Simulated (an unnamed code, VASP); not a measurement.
**One calculation of SnGe, two programs**

Contents of INCAR:

```
SYSTEM = SnGe
  PREC = Accurate
  ENCUT = 520
  EDIFF = 1E-7
  ISMEAR = -1
  SIGMA = 0.05
  LREAL = .False.
  LASPH = .True.
  NELM = 80
  ALGO = Normal
  ISIF = 2
  LWAVE = .False.
  LCHARG = .False.
  GGA = PE
  NBANDS = 21
```

KPOINTS

```
Automatic mesh
0
Gamma
  8 8 8
  0 0 0
```

POSCAR

```
SnGe
1.0
    0.0000000000      2.9203131427      2.9203131427
    2.9203131427      0.0000000000      2.9203131427
    2.9203131427      2.9203131427      0.0000000000
Sn Ge
1 1
Direct
    0.5000000000      0.5000000000      0.5000000000
    0.0000000000      0.0000000000      0.0000000000
```

input.yaml

```yaml
crystal:
  lattice:
    - [0.0, 2.9203131427, 2.9203131427]
    - [2.9203131427, 0.0, 2.9203131427]
    - [2.9203131427, 2.9203131427, 0.0]
  atoms:
    - { symbol: Sn, position: [0.5, 0.5, 0.5] }
    - { symbol: Ge, position: [0.0, 0.0, 0.0] }
hamiltonian:
  xc: pbe
  pseudopotentials: { kind: paw }
kpoints:
  mp_grid: { grid: [8, 8, 8] }
scf:
  occupations: { method: fermi_dirac, width: 0.05 }
output:
  forces: true
  stress: true
  eigenvalues: true
```

Change from the starting cell: volume scaled by 1.02.

Alike in both runs: task single point; functional PBE; k mesh 8 × 8 × 8; occupations fermi-dirac, width 0.05 eV; no spin polarisation.

|  | VASP | unnamed code |
| --- | --- | --- |
| version | VASP 6.6.1 | unnamed code |
| potentials or method | VASP PAW PBE potentials, release 64 (Sn_d, Ge_d) | unnamed-code PAW |
| plane-wave cutoff (eV) | 520 | 420 |
| valence electrons in the cell | 28 | 28 |

```tsv
	VASP	unnamed code	unnamed code less VASP
gap on the k mesh at the Fermi level (eV)	none	none	-
pressure (GPa)	-1.1	-1.1	+0.03
```

A gap of «none» marks a metal or a gap that the smearing closes.

How long it took:

|  | VASP | unnamed code |
| --- | --- | --- |
| wall time | not given | 1.1 s |
| run on | 1 core | 1 thread |
| processor | AMD EPYC 9R45 (Zen 5) | Intel Xeon at 2.3 GHz |
| launch command | `mpirun -np 1 vasp_std > vasp.out` | `dft run input.yaml --threads 1 --pin off --max-ram 3584MiB --backend cpu --events-out ev --progress --plain --runs-dir out` |

Each run was timed once on a host shared with other jobs, which can slow it. A run may also have computed things that aren't shown. The unnamed code was a development build.
